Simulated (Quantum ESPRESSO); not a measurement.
# TePd (Pm-3m) in Quantum ESPRESSO: settings compared

The runs below take TePd through single point, with LDA+U, PBEsol+U, PBE+U.

Program: Quantum ESPRESSO 7.5. These are calculated values, not measurements. Logs are shortened: lines on timing, memory, paths and dates and some standing lists are left out, and cuts for length are marked.

### Step 1. The crystal as given

It takes space group Pm-3m (No. 221, cubic). The conventional cell has a = 3.631 Å, b = 3.631 Å, c = 3.631 Å, α = 90.00°, β = 90.00°, γ = 90.00°. Around Pd (site symmetry m-3m) lie 8 Te at 3.14 Å. Te (site symmetry m-3m) is surrounded by 8 Pd at 3.14 Å.

Measurements of this composition are mostly on another form, of space group No. 194.

### Step 2. Single point, LDA+U, collinear spin, ferromagnetic start

Input file pw.in:

```
&CONTROL
  calculation = 'scf'
  prefix = 'pwscf'
  outdir = './tmp'
  pseudo_dir = './pseudo'
  tprnfor = .true.
  tstress = .true.
  disk_io = 'nowf'
/
&SYSTEM
  ibrav = 0
  nat = 2
  ntyp = 2
  ecutwfc = 82
  nbnd = 28
  input_dft = 'pz'
  occupations = 'smearing'
  smearing = 'gaussian'
  degauss = 0.00367493
  nspin = 2
  starting_magnetization(1) = 0.1111
  starting_magnetization(2) = 0
/
&ELECTRONS
  conv_thr = 8d-08
  electron_maxstep = 100
  mixing_beta = 0.7
  mixing_ndim = 20
/
ATOMIC_SPECIES
Pd   106.4200 Pd.upf
Te   127.6000 Te.upf
CELL_PARAMETERS angstrom
   3.6310931200    0.0000000000    0.0000000000
   0.0000000000    3.6310931200    0.0000000000
   0.0000000000    0.0000000000    3.6310931200
ATOMIC_POSITIONS crystal
Pd     0.0000000000    0.0000000000    0.0000000000
Te     0.5000000000    0.5000000000    0.5000000000
K_POINTS automatic
5 5 5 0 0 0
HUBBARD {ortho-atomic}
U Pd-4d 4.0
```

Potentials or basis: unnamed-code NC SR PBE.

On the command line:

```console
> OMP_NUM_THREADS=1 mpirun -n 2 pw.x -nk 2 -in pw.in > pw.out
```

pw.out:

```text
[... set-up lines left out ...]
     Self-consistent Calculation

     iteration #  1     ecut=    82.00 Ry     beta= 0.70
     Davidson diagonalization with overlap
     ethr =  1.00E-02,  avg # of iterations =  8.4

     =================== HUBBARD OCCUPATIONS ===================
     ------------------------ ATOM    1 ------------------------
     Tr[ns(  1)] (up, down, total) =   4.71936  4.45061  9.16997
     Atomic magnetic moment for atom   1 =   0.26876
     SPIN  1
     eigenvalues:
       0.918  0.918  0.918  0.983  0.983
     eigenvectors (columns):
      -0.000 -0.000 -0.000  0.312 -0.950
      -0.303  0.636 -0.710 -0.000  0.000
      -0.407  0.587  0.700 -0.000 -0.000
       0.000  0.000  0.000 -0.950 -0.312
       0.862  0.501  0.081  0.000 -0.000
     occupation matrix ns (before diag.):
       0.983 -0.000  0.000  0.000  0.000
      -0.000  0.918 -0.000  0.000  0.000
       0.000 -0.000  0.918  0.000  0.000
       0.000  0.000  0.000  0.983 -0.000
       0.000  0.000  0.000 -0.000  0.918
     SPIN  2
     eigenvalues:
       0.842  0.842  0.842  0.962  0.962
     eigenvectors (columns):
      -0.000 -0.000 -0.000  0.498 -0.867
      -0.296  0.675 -0.676 -0.000  0.000
      -0.386  0.563  0.731 -0.000 -0.000
       0.000  0.000  0.000 -0.867 -0.498
       0.874  0.478  0.094  0.000 -0.000
     occupation matrix ns (before diag.):
       0.962 -0.000  0.000  0.000  0.000
      -0.000  0.842 -0.000  0.000  0.000
       0.000 -0.000  0.842  0.000  0.000
       0.000  0.000  0.000  0.962 -0.000
       0.000  0.000  0.000 -0.000  0.842

     Number of occupied Hubbard levels =    9.1700

     total energy              =    -487.33313888 Ry
     estimated scf accuracy    <       0.39002014 Ry

     total magnetization       =     0.27 Bohr mag/cell
     absolute magnetization    =     0.40 Bohr mag/cell

     iteration #  2     ecut=    82.00 Ry     beta= 0.70
     Davidson diagonalization with overlap
     ethr =  1.15E-03,  avg # of iterations =  2.2

     total energy              =    -487.39454803 Ry
     estimated scf accuracy    <       1.06142247 Ry

     total magnetization       =     0.03 Bohr mag/cell
     absolute magnetization    =     0.07 Bohr mag/cell

     iteration #  3     ecut=    82.00 Ry     beta= 0.70
     Davidson diagonalization with overlap
     ethr =  1.15E-03,  avg # of iterations =  2.0

     total energy              =    -487.54894344 Ry
     estimated scf accuracy    <       0.00991979 Ry

     total magnetization       =     0.08 Bohr mag/cell
     absolute magnetization    =     0.15 Bohr mag/cell

     iteration #  4     ecut=    82.00 Ry     beta= 0.70
     Davidson diagonalization with overlap
     c_bands:  1 eigenvalues not converged
     c_bands:  1 eigenvalues not converged
     ethr =  2.92E-05,  avg # of iterations = 10.2

     total energy              =    -487.55158510 Ry
     estimated scf accuracy    <       0.00141287 Ry

     total magnetization       =     0.08 Bohr mag/cell
     absolute magnetization    =     0.09 Bohr mag/cell

     iteration #  5     ecut=    82.00 Ry     beta= 0.70
     Davidson diagonalization with overlap
     c_bands:  1 eigenvalues not converged
     ethr =  4.16E-06,  avg # of iterations =  7.0

     total energy              =    -487.55192058 Ry
     estimated scf accuracy    <       0.00002396 Ry

     total magnetization       =     0.06 Bohr mag/cell
     absolute magnetization    =     0.06 Bohr mag/cell

     iteration #  6     ecut=    82.00 Ry     beta= 0.70
     Davidson diagonalization with overlap
     ethr =  7.05E-08,  avg # of iterations =  5.0

     total energy              =    -487.55194141 Ry
     estimated scf accuracy    <       0.00000521 Ry

     total magnetization       =     0.04 Bohr mag/cell
     absolute magnetization    =     0.04 Bohr mag/cell

     iteration #  7     ecut=    82.00 Ry     beta= 0.70
     Davidson diagonalization with overlap
     ethr =  1.53E-08,  avg # of iterations =  1.9

     total energy              =    -487.55194283 Ry
     estimated scf accuracy    <       0.00000163 Ry

     total magnetization       =     0.03 Bohr mag/cell
     absolute magnetization    =     0.03 Bohr mag/cell

     iteration #  8     ecut=    82.00 Ry     beta= 0.70
     Davidson diagonalization with overlap
     ethr =  4.79E-09,  avg # of iterations =  3.1

     total energy              =    -487.55194475 Ry
     estimated scf accuracy    <       0.00000090 Ry

     total magnetization       =     0.02 Bohr mag/cell
     absolute magnetization    =     0.02 Bohr mag/cell

     iteration #  9     ecut=    82.00 Ry     beta= 0.70
     Davidson diagonalization with overlap
     ethr =  2.66E-09,  avg # of iterations =  2.6

     total energy              =    -487.55194900 Ry
     estimated scf accuracy    <       0.00000054 Ry

     total magnetization       =     0.00 Bohr mag/cell
     absolute magnetization    =     0.00 Bohr mag/cell

     iteration # 10     ecut=    82.00 Ry     beta= 0.70
     Davidson diagonalization with overlap
     ethr =  1.58E-09,  avg # of iterations =  1.9

     Magnetic moment per site  (integrated on atomic sphere of radius R)
     atom   1 (R=0.357)  charge= 17.1431  magn=  0.0010
     atom   2 (R=0.357)  charge= 13.9367  magn=  0.0005

     End of self-consistent calculation

     =================== HUBBARD OCCUPATIONS ===================
     ------------------------ ATOM    1 ------------------------
     Tr[ns(  1)] (up, down, total) =   4.77882  4.77801  9.55683
     Atomic magnetic moment for atom   1 =   0.00081
     SPIN  1
     eigenvalues:
       0.932  0.932  0.932  0.992  0.992
     eigenvectors (columns):
      -0.000 -0.000 -0.000  0.310 -0.951
      -0.304  0.624 -0.720 -0.000  0.000
      -0.403  0.600  0.691 -0.000 -0.000
       0.000  0.000  0.000 -0.951 -0.310
       0.863  0.500  0.069  0.000 -0.000
     occupation matrix ns (before diag.):
       0.992 -0.000  0.000  0.000  0.000
      -0.000  0.932 -0.000  0.000  0.000
       0.000 -0.000  0.932  0.000  0.000
       0.000  0.000  0.000  0.992 -0.000
       0.000  0.000  0.000 -0.000  0.932
     SPIN  2
     eigenvalues:
       0.932  0.932  0.932  0.991  0.991
     eigenvectors (columns):
      -0.000 -0.000 -0.000  0.311 -0.950
      -0.308  0.717 -0.625 -0.000  0.000
      -0.385  0.507  0.771 -0.000 -0.000
       0.000  0.000  0.000 -0.950 -0.311
       0.870  0.478  0.120  0.000 -0.000
     occupation matrix ns (before diag.):
       0.991 -0.000  0.000  0.000  0.000
      -0.000  0.932 -0.000  0.000  0.000
       0.000 -0.000  0.932  0.000  0.000
       0.000  0.000  0.000  0.991 -0.000
       0.000  0.000  0.000 -0.000  0.932

     Number of occupied Hubbard levels =    9.5568

 ------ SPIN UP ------------

          k = 0.0000 0.0000 0.0000 (  3959 PWs)   bands (ev):

   -70.6506 -36.4308 -36.4308 -36.4308 -25.1854 -25.1854 -25.1685 -25.1685
   -25.1685  -0.7019   8.0290   8.0290   9.3237   9.3237   9.3237  11.3973
    11.3973  11.3973  13.5957  18.8381  18.8381  24.5673  24.5673  24.5673
    26.1047  26.1047  26.1047  27.4312

          k = 0.0000 0.0000 0.2000 (  4032 PWs)   bands (ev):

   -70.6506 -36.4339 -36.4306 -36.4306 -25.1851 -25.1806 -25.1694 -25.1694
   -25.1683  -0.4079   7.6866   8.1049   8.9057   8.9057   9.3379   9.8680
    12.1595  12.1595  15.0870  18.6846  20.3326  22.2637  22.2637  22.7413
    24.9449  26.3961  26.3962  27.2065

          k = 0.0000 0.0000 0.4000 (  4056 PWs)   bands (ev):

   -70.6511 -36.4384 -36.4303 -36.4303 -25.1846 -25.1728 -25.1709 -25.1709
   -25.1680   0.1947   6.1900   8.2331   8.4615   8.4615   9.3611   9.8161
    13.3741  13.3741  16.3707  18.4078  18.9629  19.8430  19.8430  23.9135
    25.8236  26.8674  28.0312  28.0312

          k = 0.0000 0.2000 0.2000 (  4048 PWs)   bands (ev):

   -70.6506 -36.4337 -36.4336 -36.4304 -25.1826 -25.1781 -25.1705 -25.1696
   -25.1691  -0.1508   7.7339   7.9681   8.5845   8.8569   9.1879  10.3423
    10.5836  12.5897  16.3988  19.0792  20.1785  20.9405  21.8067  23.1304
    24.6083  25.4911  26.9804  29.1711

          k = 0.0000 0.2000 0.4000 (  4052 PWs)   bands (ev):

   -70.6509 -36.4382 -36.4333 -36.4301 -25.1816 -25.1722 -25.1711 -25.1711
   -25.1692   0.3685   6.5849   8.1959   8.4699   8.6131   9.1968   9.8172
    11.3142  13.2784  15.9622  18.0271  20.4465  20.5006  21.1091  24.8967
    25.2208  25.7257  26.8292  28.3350

          k = 0.0000 0.4000 0.4000 (  4052 PWs)   bands (ev):

   -70.6510 -36.4377 -36.4377 -36.4297 -25.1787 -25.1745 -25.1714 -25.1712
   -25.1665   0.7112   7.3703   7.8828   8.4967   8.8688   8.9753   9.6952
     9.8647  13.0559  13.8384  19.2782  20.8088  21.8207  22.0043  23.8139
    25.6187  26.1341  26.9727  28.3029

          k = 0.2000 0.2000 0.2000 (  4037 PWs)   bands (ev):

   -70.6504 -36.4335 -36.4335 -36.4333 -25.1779 -25.1779 -25.1705 -25.1705
   -25.1703   0.0946   7.9473   7.9473   8.3942   8.8052   8.8052  10.1406
    11.3533  11.3533  16.8617  20.1383  20.1383  20.5112  21.2114  21.2114
    27.3775  27.7001  27.7508  27.7510

          k = 0.2000 0.2000 0.4000 (  4059 PWs)   bands (ev):

   -70.6505 -36.4379 -36.4331 -36.4330 -25.1777 -25.1725 -25.1720 -25.1704
   -25.1703   0.5830   6.8948   7.8171   8.5866   8.9559   9.0710   9.8429
    10.6942  12.5202  15.7678  17.8094  19.1670  21.4144  22.3526  24.3945
    26.1466  26.4107  27.0369  28.9997

          k = 0.2000 0.4000 0.4000 (  4047 PWs)   bands (ev):

   -70.6504 -36.4375 -36.4375 -36.4327 -25.1742 -25.1739 -25.1723 -25.1722
   -25.1664   0.9970   7.2444   7.3788   8.6258   8.9686   9.2884   9.5285
    10.3222  12.4916  14.1419  17.7045  18.3082  21.2702  22.9480  26.3058
    26.6920  27.0374  27.5680  30.6481

          k = 0.4000 0.4000 0.4000 (  4062 PWs)   bands (ev):

   -70.6499 -36.4372 -36.4372 -36.4371 -25.1739 -25.1737 -25.1737 -25.1663
   -25.1663   1.5700   6.9290   6.9290   7.4864   9.3812   9.3812  10.6710
    11.8570  11.8570  14.7656  15.5476  15.5476  18.4456  27.1680  27.1680
    28.3738  30.9526  30.9528  31.0035

 ------ SPIN DOWN ----------

          k = 0.0000 0.0000 0.0000 (  3959 PWs)   bands (ev):

   -70.6497 -36.4299 -36.4299 -36.4299 -25.1853 -25.1853 -25.1684 -25.1684
   -25.1684  -0.7014   8.0296   8.0296   9.3259   9.3259   9.3259  11.3978
    11.3978  11.3978  13.5959  18.8387  18.8387  24.5677  24.5677  24.5677
    26.1050  26.1050  26.1052  27.4317

          k = 0.0000 0.0000 0.2000 (  4032 PWs)   bands (ev):

   -70.6497 -36.4329 -36.4297 -36.4297 -25.1850 -25.1805 -25.1693 -25.1693
   -25.1682  -0.4075   7.6871   8.1055   8.9077   8.9077   9.3401   9.8685
    12.1602  12.1602  15.0873  18.6851  20.3331  22.2640  22.2640  22.7417
    24.9452  26.3965  26.3965  27.2070

          k = 0.0000 0.0000 0.4000 (  4056 PWs)   bands (ev):

   -70.6502 -36.4375 -36.4294 -36.4294 -25.1845 -25.1727 -25.1708 -25.1708
   -25.1679   0.1952   6.1904   8.2337   8.4634   8.4634   9.3633   9.8168
    13.3749  13.3749  16.3710  18.4083  18.9633  19.8433  19.8433  23.9138
    25.8240  26.8677  28.0316  28.0316

          k = 0.0000 0.2000 0.2000 (  4048 PWs)   bands (ev):

   -70.6497 -36.4328 -36.4327 -36.4295 -25.1825 -25.1780 -25.1704 -25.1695
   -25.1690  -0.1503   7.7347   7.9686   8.5857   8.8589   9.1901  10.3435
    10.5841  12.5905  16.3992  19.0796  20.1789  20.9410  21.8071  23.1307
    24.6088  25.4915  26.9807  29.1721

          k = 0.0000 0.2000 0.4000 (  4052 PWs)   bands (ev):

   -70.6500 -36.4373 -36.4324 -36.4292 -25.1815 -25.1722 -25.1710 -25.1710
   -25.1692   0.3691   6.5854   8.1970   8.4709   8.6151   9.1990   9.8178
    11.3152  13.2792  15.9626  18.0275  20.4469  20.5011  21.1095  24.8971
    25.2213  25.7261  26.8296  28.3353

          k = 0.0000 0.4000 0.4000 (  4052 PWs)   bands (ev):

   -70.6501 -36.4368 -36.4368 -36.4288 -25.1786 -25.1744 -25.1714 -25.1712
   -25.1664   0.7119   7.3710   7.8833   8.4974   8.8709   8.9775   9.6958
     9.8665  13.0565  13.8387  19.2786  20.8091  21.8210  22.0048  23.8143
    25.6190  26.1346  26.9732  28.3033

          k = 0.2000 0.2000 0.2000 (  4037 PWs)   bands (ev):

   -70.6495 -36.4326 -36.4326 -36.4324 -25.1778 -25.1778 -25.1704 -25.1704
   -25.1702   0.0951   7.9482   7.9482   8.3954   8.8067   8.8067  10.1420
    11.3542  11.3542  16.8621  20.1386  20.1386  20.5115  21.2119  21.2119
    27.3778  27.7005  27.7511  27.7513

          k = 0.2000 0.2000 0.4000 (  4059 PWs)   bands (ev):

   -70.6496 -36.4370 -36.4322 -36.4321 -25.1776 -25.1724 -25.1720 -25.1703
   -25.1702   0.5835   6.8953   7.8187   8.5873   8.9577   9.0726   9.8439
    10.6949  12.5213  15.7682  17.8097  19.1673  21.4149  22.3529  24.3949
    26.1470  26.4110  27.0373  28.9929

          k = 0.2000 0.4000 0.4000 (  4047 PWs)   bands (ev):

   -70.6495 -36.4366 -36.4366 -36.4318 -25.1741 -25.1738 -25.1722 -25.1721
   -25.1663   0.9976   7.2456   7.3799   8.6266   8.9701   9.2894   9.5299
    10.3234  12.4926  14.1423  17.7048  18.3085  21.2705  22.9485  26.3062
    26.6924  27.0378  27.5683  30.6486

          k = 0.4000 0.4000 0.4000 (  4062 PWs)   bands (ev):

   -70.6490 -36.4362 -36.4362 -36.4361 -25.1739 -25.1736 -25.1736 -25.1662
   -25.1662   1.5705   6.9303   6.9303   7.4877   9.3818   9.3818  10.6722
    11.8583  11.8583  14.7660  15.5480  15.5480  18.4459  27.1685  27.1685
    28.3743  30.9529  30.9530  31.0037

     the Fermi energy is    11.8749 ev

!    total energy              =    -487.55194920 Ry
     estimated scf accuracy    <          6.5E-09 Ry
     smearing contrib. (-TS)   =      -0.00023547 Ry
     internal energy E=F+TS    =    -487.55171373 Ry

     The total energy is F=E-TS. E is the sum of the following terms:
     one-electron contribution =    -200.96034467 Ry
     hartree contribution      =     116.38780288 Ry
     xc contribution           =     -95.89679895 Ry
     ewald contribution        =    -307.14337364 Ry
     Hubbard energy            =       0.06100066 Ry

     total magnetization       =     0.00 Bohr mag/cell
     absolute magnetization    =     0.00 Bohr mag/cell

     convergence has been achieved in  10 iterations

     Forces acting on atoms (cartesian axes, Ry/au):

     atom    1 type  1   force =     0.00000000    0.00000000    0.00000000
     atom    2 type  2   force =     0.00000000    0.00000000    0.00000000

     Total force =     0.000000     Total SCF correction =     0.000000

     Computing stress (Cartesian axis) and pressure

          total   stress  (Ry/bohr**3)                   (kbar)     P=     -161.10
  -0.00109513   0.00000000   0.00000000         -161.10        0.00        0.00
   0.00000000  -0.00109513   0.00000000            0.00     -161.10        0.00
   0.00000000   0.00000000  -0.00109513            0.00        0.00     -161.10

=------------------------------------------------------------------------------=
   JOB DONE.
=------------------------------------------------------------------------------=
```

Wall time 26 s (2 MPI ranks of Intel Xeon at 2.70GHz, shared host); peak memory 0.28 GiB.

Results:

```
Free energy                                           : -6633.4822 eV
Pressure                                              : -16.1 GPa
Band gap on the k mesh                                : none (metal or under the smearing width)
Net moment                                            : 0.00 μB per cell
Absolute moment                                       : 0.00 μB per cell
Valence electrons inside the program's atomic spheres : Pd 17.14; Te 13.94
```

Eigenvalues of the final occupation matrices:
```
   site  spin  trace               eigenvalues
Pd 1 4d     1   4.78  0.93 0.93 0.93 0.99 0.99
Pd 1 4d     2   4.78  0.93 0.93 0.93 0.99 0.99
```

Caveat: the k mesh is coarse; the potentials were made for another functional, which shifts forces and pressure; the U is typed as a test and isn't derived for this compound. Spin-orbit coupling is left out, which matters for the levels of Te.

(Continued in part 2 of 2.)
